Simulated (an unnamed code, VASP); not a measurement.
**Cross-check of GaP between VASP and the unnamed code**

Wanted: the spread between two codes on one cell, functional and k mesh. The cell is taken from a series of runs on this material, whose earlier steps may have relaxed, scaled, displaced or heated it; both programs get it as it stands.

Method: plane waves, with VASP 6.6.1 beside it; LDA, spin-orbit coupling, in the unnamed code.

## Step 1: The starting structure

The cell holds 10 atoms: 5 Ga and 5 P. Cell: a = 3.854 Å, b = 5.450 Å, c = 39.100 Å, α = 90.0°, β = 90.0°, γ = 90.0°. It derives from GaP. Vacuum lies along c.

## Step 2: unnamed code: single point, LDA, spin-orbit coupling

The unnamed code runs on its fully relativistic PAW (standard-fr) files.

A single point takes one fixed geometry, so differences don't come from the geometry; what else differs is listed under the comparison.

Contents of input.yaml:

```yaml
crystal:
  lattice:
    - [3.8540855109, 0.0, 0.0]
    - [0.0, 5.4505, 0.0]
    - [0.0, 0.0, 39.1]
  atoms:
    - { symbol: Ga, position: [0.0, 0.0531789809, 0.414009429] }
    - { symbol: P, position: [0.5, 0.2578852108, 0.3983916418] }
    - { symbol: Ga, position: [0.5, 0.478742144, 0.4500694113] }
    - { symbol: P, position: [0.0, 0.7262558096, 0.4515372254] }
    - { symbol: Ga, position: [0.0, -0.0166443254, 0.5] }
    - { symbol: P, position: [0.5, 0.2345200346, 0.5] }
    - { symbol: Ga, position: [0.5, 0.478742144, 0.5499305887] }
    - { symbol: P, position: [0.0, 0.7262558096, 0.5484627746] }
    - { symbol: Ga, position: [0.0, 0.0531789809, 0.585990571] }
    - { symbol: P, position: [0.5, 0.2578852108, 0.6016083582] }
  periodic: [true, true, false]
kpoints:
  mp_grid: { grid: [6, 4, 1] }
  band_path:
    path: [[0.0, 0.0, 0.0], [0.5, 0.0, 0.0], [0.5, 0.5, 0.0], [0.0, 0.5, 0.0]]
    npoints: 1
hamiltonian:
  xc: lda
scf:
  occupations: { method: fermi_dirac, width: 0.02 }
  n_extra_bands: 14
magnetization:
  noncollinear: true
  spin_orbit: true
output:
  eigenvalues: true
```

Run with:

```console
> dft run input.yaml --threads 3 --pin off --max-ram 64512MiB --backend cuda --devices 1 --max-vram 24GiB --events-out ev --progress --plain --runs-dir out
```

Numbers of over 12 decimals in the logs are rounded to 6 here.

Output:

```text
scf.n_extra_bands = 14 over 90 filled bands (N_el = 90.0): the run solves 104 bands
GPUs: using 1 of 1 available (devices: 1).
Engine: dft, x86_64-unknown-linux-gnu
Pseudopotentials: kind: paw_fr
Pseudopotential: Ga, paw_fr, valence charge 13, recommended cutoff 420 eV (normal), Ga.paw#standard-fr
Pseudopotential: P, paw_fr, valence charge 5, recommended cutoff 420 eV (normal), P.paw#standard-fr
Functional definition: SPW92
  exchange = slater_x
  correlation = pw_c
non-collinear run that drives no moment, with spin-orbit: no starting moment large enough to seed its density (crystal.atoms[].spin), no starting occupations that ask for one, no magnetisation constraint and no magnetic field, so the semilocal B_xc is pinned to zero
device memory: the entry about to start is reckoned to put 10.1 GiB on a device that reports 53.6 GiB free (of which the cap on the GPU budget leaves the run 24.0 GiB)
GPU FFT provider: cuFFT
GPU libraries: cuBLAS 13.8.2, cuFFT 12.4.0, cuSOLVER 12.3.4
Crystal: 10 atoms, lattice volume = 821.362 Å³
Basis set: ecut = 420 eV, 16081 PW (Γ)
Bands: 104, of which v1, the nominal top of the filled ones, is band 90 counted from 1 (89 counted from 0)
Symmetry: 4 space group operations + 4 with time reversal
Magnetic group: BNS 25.58 (UNI 156), of the structure as read, at distance tolerance 9.4e-5 Å
k-points: 12 of 24 (time reversal used)
Projection manifold: j_resolved (fully-relativistic pseudo-atomic orbitals)
Non-local potential: Ga, projectors of the file, l = 0: 2, l = 1: 4, l = 2: 6, l = 3: 2
Non-local potential: P, projectors of the file, l = 0: 2, l = 1: 4, l = 2: 4
PAW form: soft (Blöchl's): semilocal exchange-correlation on the pseudo side does not see the compensation charge
PAW frozen core: Ga, regenerated for the run's functional, and the local potential with it (the file was generated under x = pbe(κ = 0.804, μ = 0.219515), c = pbe(β = 0.066725))
PAW frozen core: P, regenerated for the run's functional, and the local potential with it (the file was generated under x = pbe(κ = 0.804, μ = 0.219515), c = pbe(β = 0.066725))
PAW one-centre angular grid: Ga, 590 points (default); XC on 64 Gauss nodes
PAW one-centre angular grid: P, 110 points (default); XC on 64 Gauss nodes
Initial density: superposition of atomic densities (neutral atoms: chi_scale 0, normalization atom)
Initial wavefunctions: pseudopotential atomic-orbital guess
GPU buffer pool allocated for 291600 grid points (all kernels)
GPU transforms: local potential and band sums: pruned to the plane-wave sphere, on 25×40×270
Functional: x = slater, c = lda
SCF iter   1: F=—  HF=-22168.536535 eV  |F-HF|=—  |Δ(HF+E_count)|=         —  Δρ=2.22e-2  dr2=5.85e0  dr2_m=0.00e0 (ungated)  ethr=3.10e-3  |M|=0.00e0 ∫|m|=0.00e0 μB  |m|>n=0.0e0 m-floor=0.0e0 τ_xc=0.0e0  β_m=0.30  ⟨swp⟩=9.6  Hψ=7614  notcnv=0  defer=4
preconditioner: auto → Resta (q_TF=auto, 1.887 Å⁻¹)  ε∞=1.9  [insulator: Δε(μ)=1.610 eV  Ē_g=12.720 eV  σ=0.020 eV  W_gap=1.00  n_scr=82 (ndim 8)  ℏωp=12.3 eV  f_vac=0.707  D(μ)=0.00/eV (n_scr^D=0)  ε∞_Penn≈1.9  vacuum switching on, ρ_ref=1.2e-2 e/Å³]
spin=Noncollinear: Resta preconditioning applied to the charge; magnetization (m_x, m_y, m_z) channels mix plain (no charge-response kernel on spin).
SCF iter   2: F=—  HF=-22167.083026 eV  |F-HF|=—  |Δ(HF+E_count)|=    1.45e0  Δρ=1.38e-2  dr2=1.83e0  dr2_m=0.00e0 (ungated)  ethr=3.10e-3  |M|=0.00e0 ∫|m|=0.00e0 μB  |m|>n=0.0e0 m-floor=0.0e0 τ_xc=0.0e0  β_m=0.47  ⟨swp⟩=3.0  Hψ=1912  notcnv=0  defer=96
SCF iter   3: F=—  HF=-22166.566352 eV  |F-HF|=—  |Δ(HF+E_count)|=   5.17e-1  Δρ=3.97e-3  dr2=1.06e-1  dr2_m=0.00e0 (ungated)  ethr=2.03e-3  |M|=0.00e0 ∫|m|=0.00e0 μB  |m|>n=0.0e0 m-floor=0.0e0 τ_xc=0.0e0  β_m=0.60  ⟨swp⟩=3.2  Hψ=1776  notcnv=0  defer=96
SCF iter   4: F=—  HF=-22166.573765 eV  |F-HF|=—  |Δ(HF+E_count)|=   7.41e-3  Δρ=1.56e-3  dr2=1.10e-1  dr2_m=0.00e0 (ungated)  ethr=1.18e-4  |M|=0.00e0 ∫|m|=0.00e0 μB  |m|>n=0.0e0 m-floor=0.0e0 τ_xc=0.0e0  β_m=0.60  ⟨swp⟩=4.2  Hψ=2639  notcnv=0  defer=96
SCF iter   5: F=—  HF=-22166.558555 eV  |F-HF|=—  |Δ(HF+E_count)|=   1.52e-2  Δρ=5.42e-4  dr2=3.61e-3  dr2_m=0.00e0 (ungated)  ethr=1.18e-4  |M|=0.00e0 ∫|m|=0.00e0 μB  |m|>n=0.0e0 m-floor=0.0e0 τ_xc=0.0e0  β_m=0.62  ⟨swp⟩=4.2  Hψ=1811  notcnv=0  defer=98
SCF iter   6: F=—  HF=-22166.557770 eV  |F-HF|=—  |Δ(HF+E_count)|=   7.86e-4  Δρ=1.43e-4  dr2=1.20e-4  dr2_m=0.00e0 (ungated)  ethr=4.02e-6  |M|=0.00e0 ∫|m|=0.00e0 μB  |m|>n=0.0e0 m-floor=0.0e0 τ_xc=0.0e0  β_m=0.72  ⟨swp⟩=2.9  Hψ=2527  notcnv=0  defer=98
SCF iter   7: F=—  HF=-22166.557675 eV  |F-HF|=—  |Δ(HF+E_count)|=   9.43e-5  Δρ=4.59e-5  dr2=1.89e-5  dr2_m=0.00e0 (ungated)  ethr=1.33e-7  |M|=0.00e0 ∫|m|=0.00e0 μB  |m|>n=0.0e0 m-floor=0.0e0 τ_xc=0.0e0  β_m=0.64  ⟨swp⟩=2.8  Hψ=2541  notcnv=0  defer=98
SCF iter   8: F=—  HF=-22166.557819 eV  |F-HF|=—  |Δ(HF+E_count)|=   1.44e-4  Δρ=1.87e-5  dr2=1.96e-6  dr2_m=0.00e0 (ungated)  ethr=2.10e-8  |M|=0.00e0 ∫|m|=0.00e0 μB  |m|>n=0.0e0 m-floor=0.0e0 τ_xc=0.0e0  β_m=0.68  ⟨swp⟩=2.8  Hψ=2992  notcnv=0  defer=98
SCF iter   9: F=—  HF=-22166.557819 eV  |F-HF|=—  |Δ(HF+E_count)|=   8.06e-8  Δρ=3.81e-6  dr2=1.15e-7  dr2_m=0.00e0 (ungated)  ethr=2.17e-9  |M|=0.00e0 ∫|m|=0.00e0 μB  |m|>n=0.0e0 m-floor=0.0e0 τ_xc=0.0e0  β_m=0.76  ⟨swp⟩=2.8  Hψ=2540  notcnv=0  defer=98
SCF iter  10: F=-22166.557819 eV  HF=-22166.557819 eV  |F-HF|=1.66e-8  |Δ(HF+E_count)|=   6.13e-8  Δρ=1.49e-6  dr2=2.24e-8  dr2_m=0.00e0 (ungated)  ethr=1.11e-10  |M|=0.00e0 ∫|m|=0.00e0 μB  |m|>n=0.0e0 m-floor=0.0e0 τ_xc=0.0e0  ⟨swp⟩=16.0  Hψ=5490  notcnv=0
SCF 1 converged in 10 iterations: F = -22166.557819 eV  dr2 = 2.24e-8
  greatest PAW one-centre occupation: 0.995 electrons in one spin orbital (limit 2), on the Ga atom at site 0 (counted from 0), in its partial waves of l = 2
concurrent solve slots: 2 of 3 are kept, ahead of what memory takes: no pass of the eigensolver takes more rounds on 2
device memory: the entry about to start is reckoned to put 4.2 GiB on a device that reports 74.8 GiB free (of which the cap on the GPU budget leaves the run 24.0 GiB)
NSCF: frozen V_eff on 4 k-points
SCF converged after 10 iterations
Magnetization: |M| = 0.0000 μB,  M = (+0.0000, +0.0000, +0.0000) μB
Absolute magnetization: 0.0000 μB (∫|m|)
  site 0: m = (+0.0000, +0.0000, +0.0000) μB, |m| = 0.0000 μB  (R = 0.95 Å)
  site 1: m = (+0.0000, +0.0000, +0.0000) μB, |m| = 0.0000 μB  (R = 0.95 Å)
  site 2: m = (+0.0000, +0.0000, +0.0000) μB, |m| = 0.0000 μB  (R = 0.97 Å)
  site 3: m = (+0.0000, +0.0000, +0.0000) μB, |m| = 0.0000 μB  (R = 0.95 Å)
  site 4: m = (+0.0000, +0.0000, +0.0000) μB, |m| = 0.0000 μB  (R = 0.97 Å)
  site 5: m = (+0.0000, +0.0000, +0.0000) μB, |m| = 0.0000 μB  (R = 0.97 Å)
  site 6: m = (+0.0000, +0.0000, +0.0000) μB, |m| = 0.0000 μB  (R = 0.97 Å)
  site 7: m = (+0.0000, +0.0000, +0.0000) μB, |m| = 0.0000 μB  (R = 0.95 Å)
  site 8: m = (+0.0000, +0.0000, +0.0000) μB, |m| = 0.0000 μB  (R = 0.95 Å)
  site 9: m = (+0.0000, +0.0000, +0.0000) μB, |m| = 0.0000 μB  (R = 0.95 Å)
Free energy (F): -22166.557819 eV
Harris-Foulkes:  -22166.557819 eV  (|F-HF|=1.66e-8)
Internal energy: -22166.557819 eV  (E = F + TS)
E sigma→0 (E₀):  -22166.557819 eV
Fermi energy:    -5.116401 eV
--- Per-component energies (eV) ---
  E_band       = -1423.563158
  E_kinetic    = 929.977165
  E_local      = -248004.795280  (includes V_loc(G=0)·N_el)
  E_nonlocal   = 2309.134659
  E_hartree    = 123022.009217
  E_xc         = -648.235594
  E_vxc        = -595.000596  (∫ρ·V_xc dr)
  E_paw        = -12262.990275  (= ΣΔE_a)
  E_vpaw       = -2106.907545  (= ΣTr[D̂ρ^β])
  E_aug_tail   = -0.000582  (compensation charges beyond the density's cutoff)
  E_ewald      = 112479.086090
  E_core_change = 9.256780  (= ΣΔE_core)
  E_smearing   = -0.000000  (= −TS)
  E_closure    = -0.000000  (closes the sum)
  Σ components = -22166.557819   (vs F -22166.557819, Δ=0.00e0)
--- Band table (eV; the first three rows and the last of 12) ---
[... rows of the band table ...]
```

Elapsed: 7.3 s, on 1 × NVIDIA H100 80GB HBM3 (shared by up to 3 runs) with 3 threads of AMD EPYC 7R13 (Zen 3), shared host.

Reading the cycles: dr2 is the Hartree energy of the density residual (eV), the measure of convergence; HF is the Harris–Foulkes estimate of the energy, which meets the free energy F at convergence.

[end of part 1 of 2]

[Lines on the potential files, build, host, timing and source positions are cut from VASP's logs without a mark.]

[Logs are printed without paths, hosts, clocks, repeated set-up lines and the standing remarks that a program may print on its own settings, such as how far it seeks lower states.]

[Hosts, paths, dates, database ids (printed as entryN), source tags and the programs' standing remarks are cut or masked in the printed files.]

[VASP runs that did not converge can be left out without a line of their own.]
